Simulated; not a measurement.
# Hf started on a Y site in rocksalt YN, 64 atoms, charge +1

All numbers come from an electronic-structure code (PAW, plane waves, no spin–orbit coupling) at the single k point (¼, ¼, ¼) without its symmetry partners. The atoms were relaxed with PBEsol in a fixed cell; other functionals are single points on those atoms unless said otherwise. The valence top and gap of the host come from its small cell on a dense mesh, with the band extrema sought between the mesh points, lined up by the mean potential, PBEsol gap 0.07 eV, HSE06 gap 1.05 eV, r²SCAN gap 0.54 eV. The charge correction uses an assumed dielectric constant of 20.

Cell: a = 9.713 Å, b = 9.713 Å, c = 9.713 Å, α = 90.00°, β = 90.00°, γ = 90.00°.

Nearest atoms after relaxation, from the placed atom (for vacancies from the middle of the vacant sites): N at 2.29 Å, N at 2.30 Å, N at 2.30 Å, N at 2.30 Å, N at 2.30 Å, N at 2.30 Å, Y at 3.42 Å, Y at 3.42 Å.

Chemical potentials μ are those of reference phases of the elements at zero temperature by the same functional (the usual solids, diamond for C, grey Sn, and the molecules H2, N2, O2, F2, Cl2, Br2 and S8).

| functional | E(defect) − E(host) − Σ nμ + q·E_VBM (eV) | monopole (eV) | alignment (eV) | formation energy at E_F = VBM (eV) | moment (μB) | wall time, shared host |
| --- | --- | --- | --- | --- | --- | --- |
| PBEsol | -1.30 | 0.11 | 0.22 | -0.97 | 0 (no spin) | 20 s (relaxation) |
| HSE06 | -2.03 | 0.11 | 0.22 | -1.70 | 0 (no spin) | 2.6 min |
| r²SCAN | -1.56 | 0.11 | 0.22 | -1.23 | 0 (no spin) | 20 s |

**Question.** How does the monopole term follow by hand for this cubic cell?

**Answer.** q²·α·e²/(4πε₀)/(2εL) with the Madelung constant α = 2.837 and e²/4πε₀ = 14.40 eV·Å: 1 × 2.837 × 14.40 / (2 × 20 × 9.713) = 0.11 eV.

All elements are taken at their own reference at once; growth conditions shift these energies, within the limits that competing phases set.

One k point and a cell of this size can leave errors of several tenths of an eV in such numbers.

Hardware used for the timed runs behind this: 7 to 8 threads of Arm Neoverse V2 (where recorded), plus one NVIDIA GB200 or GB300 GPU for 2 of the runs. Some machines were shared, and the program was a development build.
